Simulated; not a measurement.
# ScS (rocksalt): exact exchange against the cheap answer (a further series), part 3 of 3

Aim: see how the gap and pressure of ScS (rocksalt) move with the amount and range of exact exchange, and what each run costs.

DFT at several levels, plane waves, PAW.

## (4) PBE0 form (fraction 0.05)

Contents of input.yaml:

```yaml
crystal:
  lattice:
    - [0.0, 2.5830005352, 2.5830005352]
    - [2.5830005352, 0.0, 2.5830005352]
    - [2.5830005352, 2.5830005352, 0.0]
  atoms:
    - { symbol: Sc, position: [0.5, 0.5, 0.5] }
    - { symbol: S, position: [0.0, 0.0, 0.0] }
basis:
  ecutwfc: 420
  ecutrho_ratio: 4
kpoints:
  mp_grid: { grid: [6, 6, 6] }
hamiltonian:
  xc: { exchange: pbe, correlation: pbe, exx: { coeff: 0.05 } }
scf:
  occupations: { method: gaussian, width: 0.05 }
  n_extra_bands: 13
output:
  forces: true
  stress: true
  eigenvalues: true
  populations: true
  dos: { projected: true, de: 0.02 }
```

Command:

```bash
dft run input.yaml --threads 4 --pin off --max-ram 8192MiB --backend cpu --events-out ev --progress --plain --runs-dir out
```

What it wrote:

```text
Warning: output.stress: scf.convergence.dr2_threshold = 1e-7 eV (the SCF's general default) is looser than the 2e-10 eV advised for a printed stress (1e-10 eV for each atom of the cell: 2). What an SCF threshold leaves in a stress goes as its square root, and in the free energy as the threshold itself, and one threshold admits the most on a small cell: of the crystals measured, under no hybrid functional and no lock of the moments, on runs that ended without the residual-converged pass, on stresses that held no estimate of that error, the worst erred by over 100 MPa in a component at 1e-7 eV an atom and by under 5 at 1e-10. Set scf.convergence.dr2_threshold to 2e-10 eV or tighter. The threshold is an SCF's pass mark: one that does not reach it within its budget of iterations ends unconverged, or closes short of it on a stop that the run arms, and scf.convergence.dr2_threshold's page says what that costs each kind of run
Warning: output.stress: scf.exx.energy_threshold = 1e-6 eV is looser than the 2e-8 eV advised for a stress under a hybrid functional (1e-8 eV for each atom of the cell: 2). Every SCF of the exchange loop can meet its threshold on dr2 while the loop round them stops early: no threshold on dr2 bounds what that leaves in the stress. Set scf.exx.energy_threshold to 2e-8 eV or tighter. The threshold is the loop's pass mark: a loop that does not reach it within its budget of cycles ends unconverged, and scf.exx.energy_threshold's page has the law
Warning: RAYON_NUM_THREADS=4 ignored (pool sized by the plan → 4); use --threads N
scf.n_extra_bands = 13 over 9 filled bands (N_el = 17.0): the run solves 22 bands
Engine: dft, aarch64-unknown-linux-gnu
Pseudopotentials: kind: paw
Pseudopotential: Sc, paw, valence charge 11, recommended cutoff 420 eV (normal), Sc.paw
Pseudopotential: S, paw, valence charge 6, recommended cutoff 420 eV (normal), S.paw
Functional definition: unnamed
  parameter a_1 = 0.05
  exchange = (1 - a_1)*pbe_x + a_1*exact_x
  correlation = pbe_c
Crystal: 2 atoms, lattice volume = 34.467 Å³
Basis set: ecut = 420 eV, 645 PW (Γ), exchange–correlation on 50×50×50 points (8 copies of the dense FFT grid, shifted against one another)
Bands: 22, of which v1, the nominal top of the filled ones, is band 9 counted from 1 (8 counted from 0)
Symmetry: 48 space group operations
Space group: Fm-3m (ITA 225), of the structure as read, at distance tolerance 3.3e-5 Å
k-points: 16 of 216
Non-local potential: Sc, projectors of the file, l = 0: 3, l = 1: 2, l = 2: 3, l = 3: 1
Non-local potential: S, projectors of the file, l = 0: 2, l = 1: 2, l = 2: 2
PAW form: soft (Blöchl's): semilocal exchange-correlation on the pseudo side does not see the compensation charge
PAW frozen core: Sc, regenerated for the run's functional, and the local potential with it (the file was generated under x = pbe(κ = 0.804, μ = 0.2195149727645171), c = pbe(β = 0.06672455060314922))
PAW frozen core: S, regenerated for the run's functional, and the local potential with it (the file was generated under x = pbe(κ = 0.804, μ = 0.2195149727645171), c = pbe(β = 0.06672455060314922))
PAW one-centre angular grid: Sc, 590 points (default); XC on 64 Gauss nodes
PAW one-centre angular grid: S, 110 points (default); XC on 64 Gauss nodes
Initial density: superposition of atomic densities (neutral atoms: chi_scale 0, normalization atom), corrected by the library's trained network
Initial wavefunctions: pseudopotential atomic-orbital guess
Functional: x = pbe(κ = 0.804, μ = 0.2195149727645171), c = pbe(β = 0.06672455060314922), warm-up for x = 0.95 pbe(κ = 0.804, μ = 0.2195149727645171) + 0.05 exact, c = pbe(β = 0.06672455060314922)
SCF iter   1: F=—  HF=-3041.651422 eV  |F-HF|=—  |Δ(HF+E_count)|=         —  Δρ=6.60e-4  dr2=5.20e-5  ethr=1.77e-3  ⟨swp⟩=8.1  Hψ=1609  notcnv=0
preconditioner: auto → none  [insulator: Δε(μ)=0.257 eV  Ē_g=15.192 eV  σ=0.050 eV  W_gap=0.51  n_scr=8 (ndim 8)  ℏωp=19.0 eV  f_vac=0.000  D(μ)=1.72/eV (n_scr^D=14)]
SCF iter   2: F=—  HF=-3041.650988 eV  |F-HF|=—  |Δ(HF+E_count)|=   4.34e-4  Δρ=3.51e-4  dr2=1.37e-5  ethr=3.06e-7  ⟨swp⟩=4.4  Hψ=776  notcnv=0  defer=7
iter 3 solved again at ethr=7.82e-10 eV; its pass at ethr=8.08e-8 eV (dr2=1.33e-7 eV) is discarded
SCF iter   3: F=—  HF=-3041.651045 eV  |F-HF|=—  |Δ(HF+E_count)|=   5.72e-5  Δρ=2.33e-5  dr2=1.38e-7  ethr=7.82e-10  ⟨swp⟩=3.1  Hψ=1133  notcnv=0  defer=2
SCF iter   4: F=—  HF=-3041.651045 eV  |F-HF|=—  |Δ(HF+E_count)|=   3.42e-8  Δρ=6.97e-6  dr2=8.06e-9  ethr=7.82e-10  ⟨swp⟩=2.9  Hψ=525  notcnv=0  defer=2
SCF iter   5: F=-3041.651045 eV  HF=-3041.651045 eV  |F-HF|=4.21e-10  |Δ(HF+E_count)|=   8.15e-9  Δρ=1.67e-6  dr2=7.40e-10  ethr=4.74e-11  ⟨swp⟩=3.2  Hψ=588  notcnv=0  defer=1
SCF 1 converged in 5 iterations: F = -3041.651045 eV  dr2 = 7.40e-10
Initial density: handed on by an earlier stage of this run
Initial wavefunctions: those handed on with the density
Functional: x = 0.95 pbe(κ = 0.804, μ = 0.2195149727645171) + 0.05 exact, c = pbe(β = 0.06672455060314922)
Frozen-core exchange: fock
iter 1 solved again at ethr=3.71e-5 eV; its pass at ethr=1.00e-1 eV (dr2=6.31e-3 eV) is discarded
SCF iter   1: F=—  HF=-3041.883832 eV  |F-HF|=—  |Δ(HF+E_count)|=         —  Δρ=3.52e-3  dr2=6.65e-3  ethr=3.71e-5  ⟨swp⟩=4.0  Hψ=1450  notcnv=0
preconditioner: auto → none  [insulator: Δε(μ)=0.096 eV  Ē_g=15.706 eV  σ=0.050 eV  W_gap=0.70  n_scr=8 (ndim 8)  ℏωp=19.0 eV  f_vac=0.000  D(μ)=0.88/eV (n_scr^D=8)]
SCF iter   2: F=—  HF=-3041.882004 eV  |F-HF|=—  |Δ(HF+E_count)|=   1.83e-3  Δρ=1.71e-3  dr2=1.32e-3  ethr=3.71e-5  ⟨swp⟩=3.0  Hψ=762  notcnv=0
SCF iter   3: F=—  HF=-3041.881601 eV  |F-HF|=—  |Δ(HF+E_count)|=   4.04e-4  Δρ=3.51e-4  dr2=7.01e-5  ethr=7.63e-6  ⟨swp⟩=2.0  Hψ=531  notcnv=0
SCF iter   4: F=—  HF=-3041.881589 eV  |F-HF|=—  |Δ(HF+E_count)|=   1.19e-5  Δρ=6.83e-5  dr2=3.42e-5  ethr=2.13e-7  ⟨swp⟩=3.0  Hψ=542  notcnv=0
SCF iter   5: F=—  HF=-3041.881890 eV  |F-HF|=—  |Δ(HF+E_count)|=   3.02e-4  Δρ=1.05e-4  dr2=7.95e-6  ethr=4.41e-9  ⟨swp⟩=4.4  Hψ=928  notcnv=0  defer=2
SCF iter   6: F=—  HF=-3041.881888 eV  |F-HF|=—  |Δ(HF+E_count)|=   2.09e-6  Δρ=7.27e-6  dr2=1.31e-6  ethr=4.41e-9  ⟨swp⟩=3.0  Hψ=592  notcnv=0
SCF iter   7: F=-3041.881899 eV  HF=-3041.881899 eV  |F-HF|=2.96e-8  |Δ(HF+E_count)|=   1.06e-5  Δρ=6.57e-6  dr2=3.89e-8  ethr=1.24e-10  ⟨swp⟩=3.6  Hψ=814  notcnv=0  defer=8
SCF 2 converged in 7 iterations: F = -3041.881899 eV  dr2 = 3.89e-8
hybrid outer 1: dexx = +3.575e-4 eV, tail = 1.10e-7 eV
Frozen-core exchange: fock
SCF iter   1: F=—  HF=-3041.881859 eV  |F-HF|=—  |Δ(HF+E_count)|=         —  Δρ=1.17e-5  dr2=3.78e-7  ethr=3.23e-9  ⟨swp⟩=6.1  Hψ=830  notcnv=0
preconditioner: auto → none  [insulator: Δε(μ)=0.113 eV  Ē_g=15.670 eV  σ=0.050 eV  W_gap=0.73  n_scr=8 (ndim 8)  ℏωp=19.0 eV  f_vac=0.000  D(μ)=0.75/eV (n_scr^D=0)]
SCF iter   2: F=—  HF=-3041.881859 eV  |F-HF|=—  |Δ(HF+E_count)|=   1.69e-8  Δρ=2.08e-6  dr2=3.26e-7  ethr=3.14e-10  ⟨swp⟩=2.4  Hψ=506  notcnv=0
SCF iter   3: F=-3041.881899 eV  HF=-3041.881899 eV  |F-HF|=3.60e-9  |Δ(HF+E_count)|=   3.95e-5  Δρ=5.41e-6  dr2=5.46e-9  ethr=3.44e-12  ⟨swp⟩=4.4  Hψ=731  notcnv=0
SCF 3 converged in 3 iterations: F = -3041.881899 eV  dr2 = 5.46e-9
  Residual-converged pass: ⟨swp⟩=2.0  Hψ=457  notcnv=0  max |occ|·‖R‖ = 2.1e-6 eV (tolerance 2.4e-6 eV)  dr2=5.46e-9  dr2_onsite=1.19e-9  max |Δocc| = 9.8e-14
hybrid outer 2: dexx = +2.085e-9 eV, tail = 1.33e-8 eV, Δε = 6.88e-4 eV (about 2.95e-4 eV left of the loop's levels)
hybrid SCF converged: 2 outer / 10 inner (+5 warm-up), last move |dexx| = 2.08e-9 eV, tail = 1.33e-8 eV
Stability not checked: this state was not tested for a lower state beside it, because the functional holds exact exchange (a hybrid, or Hartree-Fock), whose exchange loop this test does not read (fock_operator; see scf.lower_state_search)
Free energy (F): -3041.881899 eV
Frozen-core exchange: fock
Harris-Foulkes:  -3041.881899 eV  (|F-HF|=3.60e-9)
Internal energy: -3041.880967 eV  (E = F + TS)
E sigma→0 (E₀):  -3041.881433 eV
Entropy (-TS):   -0.000931 eV (-0.466 meV/atom)
Fermi energy:    12.647064 eV
--- Per-component energies (eV) ---
  E_band       = -132.152009
  E_kinetic    = 373.935579
  E_local      = -856.089107  (includes V_loc(G=0)·N_el)
  E_nonlocal   = 110.142882
  E_hartree    = 294.591430
  E_xc         = -195.270481
  E_vxc        = -210.906718  (∫ρ·V_xc dr)
  E_exx        = -10.453682  (= α·E_x^exact, valence–valence)
  E_paw        = -1554.999182  (= ΣΔE_a)
  E_vpaw       = -117.508145  (= ΣTr[D̂ρ^β])
  E_aug_tail   = 0.000013  (compensation charges beyond the density's cutoff)
  E_ewald      = -1203.688703
  E_core_change = -0.049715  (= ΣΔE_core)
  E_smearing   = -0.000931  (= −TS)
  E_closure    = -0.000000  (closes the sum)
  Σ components = -3041.881899   (vs F -3041.881899, Δ=0.00e0)
--- Forces (eV/Å), atoms counted from 1 ---
  atom   1  Sc     0.00000000     0.00000000    -0.00000000
  atom   2  S     -0.00000000     0.00000000     0.00000000
  max |Σ_I F_I| component: 5.85e-29 eV/Å
--- Stress (GPa, compression-positive) ---
        2.710140      -0.000000      -0.000000
       -0.000000       2.710140       0.000000
        0.000000       0.000000       2.710140
  P = ⅓ Tr σ = 2.7101 GPa (27.101 kbar)
--- Band table (eV; the first three rows and the last of 16) ---
  k-point 0: bands = ["-38.7945", "-17.0855", "-17.0855", "-17.0855", "-3.5758", "9.3276", "9.3276", "9.3276", "12.2022", "12.2022", "12.2022", "12.8549", "12.8549", "15.3308", "21.2999", "23.0863", "23.0863", "23.0863", "26.6118", "26.6118", "28.5495", "28.5495"]
  k-point 1: bands = ["-38.7899", "-17.1376", "-17.0897", "-17.0897", "-3.2654", "7.7461", "8.5519", "8.5519", "12.6244", "12.7373", "12.7373", "14.0137", "14.0137", "16.6103", "20.7948", "22.4321", "22.4321", "23.8601", "24.9371", "24.9371", "28.9780", "31.0321"]
  k-point 2: bands = ["-38.7810", "-17.2400", "-17.0987", "-17.0987", "-2.5463", "5.5924", "7.6004", "7.6004", "13.4082", "13.7650", "13.7650", "16.0713", "16.0713", "16.7881", "20.3005", "20.3005", "21.3867", "24.2542", "24.2542", "26.1593", "30.4563", "31.7945"]
  k-point 15: bands = ["-38.7707", "-17.2231", "-17.1742", "-17.1552", "-2.2430", "6.0731", "6.9731", "7.0829", "12.0349", "14.4403", "14.4564", "15.0571", "15.2417", "18.1178", "20.6348", "20.6691", "22.8371", "25.2026", "26.1153", "26.5333", "28.9070", "32.3666"]
--- Löwdin populations: 2 sites ---
  site symbol       q [e]
     0     Sc     10.4700
     1      S      6.4147
  spilling = 0.006783 (of n_electrons = 17.000000)
```

Wall time 9.8 s (4 threads of Arm Neoverse V1, shared host); peak memory 1.1 GiB.

Read off: volume 17.233 Å³/atom, pressure 2.71 GPa, no gap.

The density of states, summed over windows 1 eV wide (Fermi level at zero):

| from | to | total | Sc 3d | S 3p | Sc 4s |
| --- | --- | --- | --- | --- | --- |
| -7 | -6 | 1.27 | 0.16 | 0.96 | 0.10 |
| -6 | -5 | 2.79 | 0.56 | 2.14 | 0.02 |
| -5 | -4 | 1.25 | 0.22 | 1.01 | 0.00 |
| -4 | -3 | 0.08 | 0.01 | 0.07 | 0.00 |
| -3 | -2 | 0.01 | 0.01 | 0.00 | 0.00 |
| -2 | -1 | 0.24 | 0.20 | 0.02 | 0.00 |
| -1 | 0 | 0.69 | 0.58 | 0.05 | 0.01 |
| 0 | 1 | 1.43 | 1.20 | 0.09 | 0.03 |
| 1 | 2 | 2.75 | 2.42 | 0.13 | 0.05 |
| 2 | 3 | 3.27 | 2.64 | 0.26 | 0.13 |
| 3 | 4 | 1.57 | 0.87 | 0.20 | 0.08 |
| 4 | 5 | 0.76 | 0.19 | 0.11 | 0.20 |
| 5 | 6 | 1.28 | 0.20 | 0.14 | 0.30 |

The projection uses the shells of the potentials' files: it has no valence p orbitals on Sc, so such weight is missing from the shares.

## (5) The sweep

This closing draws on all 3 parts.

| level | exact exchange | gap on the mesh (eV) | change of gap (eV) | pressure (GPa) | wall time | CPU time |
| --- | --- | --- | --- | --- | --- | --- |
| PBE (earlier series) | 0.00 | metal | 0 | 3.1 | 0.47 s | 1.3 s |
| PBE0 form (fraction 0.5) | 0.50 | metal | 0 | -0.9 | 12 s | 42 s |
| r²SCAN50 | 0.50 | metal | 0 | -0.3 | 16 s | 58 s |
| PBE0 form (fraction 0.05) | 0.05 | metal | 0 | 2.7 | 9.8 s | 34 s |

Changes count from PBE. Times are on 4 threads of Arm Neoverse V1, shared host; the hybrid runs also made densities of states.

Every hybrid shown leaves the cell metallic on this mesh. The pressure spans -0.9 to 3.1 GPa, negative where a level wants a smaller cell on this coarse mesh, whose own error is in all of them. «metal» means no gap on the mesh; bands that overlap can still move apart without opening one. The median run with exact exchange took 34 times the CPU time of the cheap one. The cutoffs differ: 500 eV for r²SCAN50, 420 eV otherwise. Gaps are over this coarse mesh alone, and total energies of different levels can't be compared. Spin polarisation wasn't allowed in this run. The program warned that the SCF threshold is loose for the stress of this hybrid run. For a metal under a hybrid functional this mesh is coarse.
